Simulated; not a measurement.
Computed with DFT PBE, scalar-relativistic, plane waves, PAW, and for the lanthanide a 4f-in-core norm-conserving potential. All cells share a 690 eV cutoff and Γ-centred k meshes spaced about 0.3 Å⁻¹ or finer (0.25 for metals, 2π included). No spin polarisation.

All energies are static (0 K, no zero-point motion).

Two forms of HoSiI4 were relaxed alike.

A.

```cif
data_structure
_symmetry_space_group_name_H-M 'P-6m2'
_symmetry_Int_Tables_number 187
_cell_length_a 4.0811
_cell_length_b 4.0811
_cell_length_c 16.3138
_cell_angle_alpha 90.000
_cell_angle_beta 90.000
_cell_angle_gamma 120.000
_cell_volume 235.31
loop_
_atom_site_label
_atom_site_type_symbol
_atom_site_symmetry_multiplicity
_atom_site_Wyckoff_symbol
_atom_site_fract_x
_atom_site_fract_y
_atom_site_fract_z
_atom_site_occupancy
Ho1 Ho 1 f 0.66667 0.33333 0.50000 1
Si1 Si 1 e 0.66667 0.33333 0.00000 1
I1 I 2 h 0.33333 0.66667 0.62105 1
I2 I 2 g 0.00000 0.00000 0.88397 1
```

B.

```cif
data_structure
_symmetry_space_group_name_H-M 'R3m:H'
_symmetry_Int_Tables_number 160
_cell_length_a 9.3458
_cell_length_b 9.3458
_cell_length_c 10.0678
_cell_angle_alpha 90.000
_cell_angle_beta 90.000
_cell_angle_gamma 120.000
_cell_volume 761.55
loop_
_atom_site_label
_atom_site_type_symbol
_atom_site_symmetry_multiplicity
_atom_site_Wyckoff_symbol
_atom_site_fract_x
_atom_site_fract_y
_atom_site_fract_z
_atom_site_occupancy
Ho1 Ho 3 a 0.00000 0.00000 0.33143 1
Si1 Si 3 a 0.00000 0.00000 0.05894 1
I1 I 9 b 0.84687 0.15313 0.49431 1
I2 I 3 a 0.00000 0.00000 0.81719 1
```

Question: Which would you expect to be lower, and how large is the difference?

Answer: A is lower, by 97 meV/atom. A has space group P-6m2 (No. 187), 39.2 Å³/atom and no gap on its mesh; B has space group R3m (No. 160), 42.3 Å³/atom and no gap. Counting I or Si atoms around Ho (for each partner element, those within 1.25 times its shortest distance or 1.15 times the sum of covalent radii, where it is the nearest in units of that sum or under 1.3), A has Ho 6 and B has Ho 7. In A, Ho is surrounded by 6 I at 3.07 Å; Si is surrounded by 6 I at 3.02 Å; around I on its first site lie 3 Ho at 3.07 Å; 1 more site not described. In B, around Ho lie 1 Si at 2.74 Å, 3 I at 2.97 Å and 3 I at 3.38 Å; Si is surrounded by 1 I at 2.43 Å, 1 Ho at 2.74 Å and 3 I at 3.09 Å; I on a site of symmetry m has 1 Ho at 2.97 Å, 1 Si at 3.09 Å and 1 Ho at 3.38 Å; 1 more site not described. Both come from trial cells of a structure search, whose lowest cell (P2/m, 45.1 Å³/atom) lies 43 meV/atom below the lower of the two.

No dispersion correction is applied, so the spacing and binding between layers, chains or molecules are poorly described (P-6m2), and this can change margins and order among such cells. Spin–orbit coupling, which can matter for I, is left out. In P-6m2, R3m an odd number of valence electrons (the lanthanide is held trivalent, its 4f shell in the core) allows no gap without spin; another valence of the lanthanide, a larger cell or a magnetic state could open one. Cells relaxed within their symmetry can be saddle points. Some candidate types were left out of the draw beforehand, so a known form may be missing.

The lanthanide is trivalent by construction, without f bands, f moments or other valences.

Time and hardware: 3 of the runs behind this (PBE cell relaxation; inputs of 6 atoms) needed 7.8 to 18 min of wall time each, on 1 to 4 threads of Intel Xeon at 2.5 GHz (Skylake/Cascade Lake). Launch command of the longest: `dft run input.yaml --threads 1 --pin off --max-ram 2816MiB --backend cpu --events-out ev --progress --plain --runs-dir out`. The hosts were shared, and the program was a development build.
